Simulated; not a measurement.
An input:

```yaml
crystal:
  lattice:
    - [2.471523226, 0.0, 0.0]
    - [-1.235761613, 2.1404018997, 0.0]
    - [0.0, 0.0, 4.0271144694]
  atoms:
    - { symbol: Co, position: [0.3333333333, 0.6666666667, 0.25], spin: 1.891, spin_axis: [0, 0, 1] }
    - { symbol: Co, position: [0.6666666667, 0.3333333333, 0.75], spin: 1.891, spin_axis: [0, 0, 1] }
hamiltonian:
  xc: r2scan
  pseudopotentials:
    kind: paw_fr
    paw:
      Co: "pseudopotentials/Co.paw"
basis:
  ecutwfc: 500
  fft_grid_basis: typed
kpoints:
  mp_grid: { grid: [15, 15, 8], shift: [0, 0, 0] }
magnetization:
  noncollinear: true
  spin_orbit: true
scf:
  occupations: { method: fermi_dirac, width: 0.05 }
```

Terminal output

```
Engine: dft, x86_64-unknown-linux-gnu
Pseudopotentials: kind: paw_fr
Pseudopotential: Co, paw_fr, valence charge 17, recommended cutoff 500 eV (meta_gga) 
Functional definition: r2SCAN
  parameter k0 = 0.174
  parameter k1 = 0.065
  parameter a1 = 4.9479
  exchange = r2scan_x(k0 = k0, k1 = k1, a1 = a1)
  correlation = r2scan_c
Crystal: 2 atoms, lattice volume = 21.304 Å³
Basis set: ecut = 500 eV, 549 PW (Γ), exchange–correlation on 80×80×120 points (64 copies of the dense FFT grid, shifted against one another)
Bands: 42, of which v1, the nominal top of the filled ones, is band 34 counted from 1 (33 counted from 0)
Symmetry: 12 space group operations + 12 with time reversal
Magnetic group: BNS 194.270 (UNI 1500), of the structure as read, at distance tolerance 2.8e-5 Å
k-points: 135 of 1800 (time reversal used)
Projection manifold: j_resolved (fully-relativistic pseudo-atomic orbitals)
Non-local potential: Co, projectors of the file, l = 0: 3, l = 1: 4, l = 2: 6, l = 3: 2
PAW form: soft (Blöchl's): semilocal exchange-correlation on the pseudo side does not see the compensation charge
PAW frozen core: Co, regenerated for the run's functional (the file was generated under x = pbe(κ = 0.804, μ = 0.2195149727645171), c = pbe(β = 0.06672455060314922))
PAW one-centre angular grid: Co, 590 points (default); XC on 224 Gauss nodes
Initial density: superposition of atomic densities (chi_scale 0.1, normalization cell)
Starting moments: Σ|m| = 3.782 μB on 2 of 2 sites
Initial wavefunctions: pseudopotential atomic-orbital guess
Functional: x = r2scan, c = r2scan; τ floored in thin density (d = 2e-4 eV/Å³)
iter 1 solved again at ethr=5.17e-4 eV; its pass at ethr=3.10e-3 eV (dr2=1.76e-1 eV) is discarded
SCF iter   1: F=—  HF=-10259.726052 eV  |F-HF|=—  |Δ(HF+E_count)|=         —  Δρ=7.19e-2  dr2=1.89e-1  dr2_τ=7.77e-2  dr2_m=2.52e-1  ethr=5.17e-4  |M|=3.41e0 ∫|m|=3.53e0 μB  |m|>n=0.0e0 m-floor=0.0e0 τ_xc=6.8e-32  β_m=1.00  ⟨swp⟩=1.2  Hψ=36321  notcnv=0
SCF iter   2: F=—  HF=-10260.054418 eV  |F-HF|=—  |Δ(HF+E_count)|=   3.28e-1  Δρ=2.62e-2  dr2=2.10e-2  dr2_τ=2.44e-3  dr2_m=3.34e-2  ethr=5.17e-4  |M|=3.35e0 ∫|m|=3.74e0 μB  |m|>n=0.0e0 m-floor=0.0e0 τ_xc=2.7e-4  β_m=1.00  ⟨swp⟩=3.0  Hψ=10189  notcnv=0  defer=13  κ⁻¹=1.0e0(r=1)
SCF iter   3: F=—  HF=-10260.131517 eV  |F-HF|=—  |Δ(HF+E_count)|=   7.71e-2  Δρ=1.32e-2  dr2=7.83e-3  dr2_τ=2.21e-4  dr2_m=8.45e-3  ethr=6.18e-5  |M|=3.35e0 ∫|m|=3.85e0 μB  |m|>n=0.0e0 m-floor=0.0e0 τ_xc=5.1e-4  β_m=1.00  ⟨swp⟩=2.1  Hψ=10050  notcnv=0  defer=117  κ⁻¹=6.2e-3(r=2)
SCF iter   4: F=—  HF=-10260.197517 eV  |F-HF|=—  |Δ(HF+E_count)|=   6.60e-2  Δρ=9.32e-3  dr2=8.70e-3  dr2_τ=4.69e-5  dr2_m=2.55e-3  ethr=2.30e-5  |M|=3.36e0 ∫|m|=3.91e0 μB  |m|>n=0.0e0 m-floor=0.0e0 τ_xc=7.0e-4  β_m=1.00  ⟨swp⟩=2.4  Hψ=11228  notcnv=0  defer=117  κ⁻¹=4.8e-4(r=3)
SCF iter   5: F=—  HF=-10260.235115 eV  |F-HF|=—  |Δ(HF+E_count)|=   3.76e-2  Δρ=5.27e-3  dr2=5.17e-4  dr2_τ=9.25e-5  dr2_m=1.36e-3  ethr=2.30e-5  |M|=3.37e0 ∫|m|=3.95e0 μB  |m|>n=0.0e0 m-floor=0.0e0 τ_xc=8.2e-4  β_m=1.00  ⟨swp⟩=2.0  Hψ=11260  notcnv=0  defer=119  κ⁻¹=6.5e-5(r=4)
SCF iter   6: F=—  HF=-10260.257482 eV  |F-HF|=—  |Δ(HF+E_count)|=   2.24e-2  Δρ=3.44e-3  dr2=2.88e-4  dr2_τ=1.21e-5  dr2_m=5.78e-4  ethr=1.52e-6  |M|=3.37e0 ∫|m|=3.97e0 μB  |m|>n=0.0e0 m-floor=0.0e0 τ_xc=9.2e-4  β_m=1.20  ⟨swp⟩=2.0  Hψ=10363  notcnv=0  defer=123
Mixer restart at iter 6: flushing history
spin-set hold released at iteration 6 (site moments contracting): the magnetisation degrees of freedom join the quasi-Newton model from the next iteration; the mixer history was flushed
SCF iter   7: F=—  HF=-10260.270257 eV  |F-HF|=—  |Δ(HF+E_count)|=   1.28e-2  Δρ=1.98e-3  dr2=3.48e-5  dr2_τ=5.40e-6  dr2_m=1.91e-4  ethr=8.48e-7  |M|=3.38e0 ∫|m|=3.99e0 μB  |m|>n=0.0e0 m-floor=0.0e0 τ_xc=9.8e-4  β_m=1.20  ⟨swp⟩=2.0  Hψ=10253  notcnv=0  defer=125  κ⁻¹=1.0e0(r=1)
SCF iter   8: F=—  HF=-10260.283153 eV  |F-HF|=—  |Δ(HF+E_count)|=   1.29e-2  Δρ=1.43e-3  dr2=1.97e-5  dr2_τ=8.68e-7  dr2_m=9.97e-5  ethr=1.02e-7  |M|=3.39e0 ∫|m|=4.02e0 μB  |m|>n=0.0e0 m-floor=0.0e0 τ_xc=1.1e-3  β_m=1.20  ⟨swp⟩=3.0  Hψ=12031  notcnv=0  defer=125  κ⁻¹=2.6e-2(r=2)
SCF iter   9: F=—  HF=-10260.289767 eV  |F-HF|=—  |Δ(HF+E_count)|=   6.61e-3  Δρ=8.52e-4  dr2=5.86e-5  dr2_τ=7.76e-7  dr2_m=3.54e-5  ethr=5.79e-8  |M|=3.42e0 ∫|m|=4.07e0 μB  |m|>n=0.0e0 m-floor=0.0e0 τ_xc=1.2e-3  β_m=1.20  ⟨swp⟩=3.0  Hψ=16097  notcnv=0  defer=131  κ⁻¹=1.3e-2(r=3)
SCF iter  10: F=—  HF=-10260.289000 eV  |F-HF|=—  |Δ(HF+E_count)|=   7.67e-4  Δρ=1.40e-3  dr2=3.75e-5  dr2_τ=8.56e-7  dr2_m=9.57e-5  ethr=5.79e-8  |M|=3.40e0 ∫|m|=4.05e0 μB  |m|>n=0.0e0 m-floor=0.0e0 τ_xc=1.1e-3  β_m=1.20  ⟨swp⟩=3.0  Hψ=11691  notcnv=0  defer=131  κ⁻¹=3.8e-3(r=4)
SCF iter  11: F=—  HF=-10260.289744 eV  |F-HF|=—  |Δ(HF+E_count)|=   7.44e-4  Δρ=5.45e-4  dr2=1.20e-6  dr2_τ=2.54e-7  dr2_m=1.45e-5  ethr=5.79e-8  |M|=3.42e0 ∫|m|=4.08e0 μB  |m|>n=0.0e0 m-floor=0.0e0 τ_xc=1.1e-3  β_m=1.20  ⟨swp⟩=3.0  Hψ=12228  notcnv=0  defer=131  κ⁻¹=4.5e-5(r=5)
SCF iter  12: F=—  HF=-10260.289720 eV  |F-HF|=—  |Δ(HF+E_count)|=   2.42e-5  Δρ=4.27e-4  dr2=5.50e-6  dr2_τ=2.17e-7  dr2_m=8.90e-6  ethr=3.54e-9  |M|=3.42e0 ∫|m|=4.07e0 μB  |m|>n=0.0e0 m-floor=0.0e0 τ_xc=1.1e-3  β_m=1.20  ⟨swp⟩=2.0  Hψ=10414  notcnv=0  defer=132  κ⁻¹=2.0e-5(r=6)
SCF iter  13: F=—  HF=-10260.289816 eV  |F-HF|=—  |Δ(HF+E_count)|=   9.59e-5  Δρ=1.74e-4  dr2=2.48e-7  dr2_τ=2.12e-8  dr2_m=1.47e-6  ethr=3.54e-9  |M|=3.42e0 ∫|m|=4.07e0 μB  |m|>n=0.0e0 m-floor=0.0e0 τ_xc=1.1e-3  β_m=1.20  ⟨swp⟩=2.5  Hψ=10488  notcnv=0  defer=132  κ⁻¹=1.9e-5(r=7)
SCF iter  14: F=—  HF=-10260.289818 eV  |F-HF|=—  |Δ(HF+E_count)|=   1.73e-6  Δρ=2.92e-5  dr2=5.03e-8  dr2_τ=1.18e-9  dr2_m=2.32e-9  ethr=2.94e-10  |M|=3.42e0 ∫|m|=4.07e0 μB  |m|>n=0.0e0 m-floor=0.0e0 τ_xc=1.1e-3  β_m=1.20  ⟨swp⟩=4.0  Hψ=16773  notcnv=0  κ⁻¹=1.6e-5(r=8)
SCF iter  15: F=—  HF=-10260.289819 eV  |F-HF|=—  |Δ(HF+E_count)|=   1.44e-6  Δρ=3.91e-5  dr2=3.91e-9  dr2_τ=1.20e-9  dr2_m=7.45e-8  ethr=1.48e-10  |M|=3.42e0 ∫|m|=4.07e0 μB  |m|>n=0.0e0 m-floor=0.0e0 τ_xc=1.1e-3  β_m=1.20  ⟨swp⟩=3.2  Hψ=15605  notcnv=0  κ⁻¹=3.1e-6(r=8)
SCF iter  16: F=—  HF=-10260.289819 eV  |F-HF|=—  |Δ(HF+E_count)|=   1.56e-7  Δρ=6.35e-6  dr2=2.06e-9  dr2_τ=1.93e-10  dr2_m=1.05e-9  ethr=1.15e-11  |M|=3.42e0 ∫|m|=4.07e0 μB  |m|>n=0.0e0 m-floor=0.0e0 τ_xc=1.1e-3  β_m=1.20  ⟨swp⟩=4.0  Hψ=17412  notcnv=0  κ⁻¹=1.4e-6(r=8)
SCF iter  17: F=-10260.289819 eV  HF=-10260.289819 eV  |F-HF|=6.93e-9  |Δ(HF+E_count)|=   2.29e-7  Δρ=1.16e-5  dr2=4.76e-10  dr2_τ=6.19e-11  dr2_m=6.53e-9  ethr=6.05e-12  |M|=3.42e0 ∫|m|=4.07e0 μB  |m|>n=0.0e0 m-floor=0.0e0 τ_xc=1.1e-3  ⟨swp⟩=3.9  Hψ=16787  notcnv=0
SCF 1 converged in 17 iterations: F = -10260.289819 eV  dr2 = 4.76e-10
SCF converged after 17 iterations
Stability not checked: this state was not tested for a lower state beside it, because the mixer in use, unlike msr1, does not test its closes by its own steps (another_mixer; see scf.mixing.algorithm and scf.lower_state_search)
Magnetization: |M| = 3.4216 μB,  M = (+0.0000, +0.0000, +3.4216) μB
Absolute magnetization: 4.0757 μB (∫|m|, with the PAW one-centre terms)
  site 0: m = (-0.0000, -0.0000, +1.8526) μB, |m| = 1.8526 μB  (R = 1.02 Å)
  site 1: m = (-0.0000, -0.0000, +1.8526) μB, |m| = 1.8526 μB  (R = 1.02 Å)
Free energy (F): -10260.289819 eV
Harris-Foulkes:  -10260.289819 eV  (|F-HF|=6.93e-9)
Internal energy: -10260.275817 eV  (E = F + TS)
E sigma→0 (E₀):  -10260.282818 eV
Entropy (-TS):   -0.014002 eV (-7.001 meV/atom)
Fermi energy:    19.182267 eV
--- Per-component energies (eV) ---
  E_band       = -524.935318
  E_kinetic    = 909.109456
  E_local      = -5615.350591  (includes V_loc(G=0)·N_el)
  E_nonlocal   = 911.831770
  E_hartree    = 2357.485453
  E_xc         = -315.643033
  E_vxc        = -460.468121  (∫ρ·V_xc dr)
  E_paw        = -3044.553020  (= ΣΔE_a)
  E_vpaw       = -1014.518628  (= ΣTr[D̂ρ^β])
  E_aug_tail   = 0.000074  (compensation charges beyond the density's cutoff)
  E_vtau       = 29.491837  (kinetic-family band-sum trace: ∫τ·v_τ [+ j·A + Jᵃ·Aᵃ] dr)
  E_ewald      = -5462.565411
  E_core_change = -0.590515  (= ΣΔE_core)
  E_smearing   = -0.014002  (= −TS)
  E_closure    = 0.000000  (closes the sum)
  Σ components = -10260.289819   (vs F -10260.289819, Δ=0.00e0)
```

Run time: the run behind this (2 atoms in its input) took 2.6 min of wall time on one thread (processor not recorded). The program was a development build.
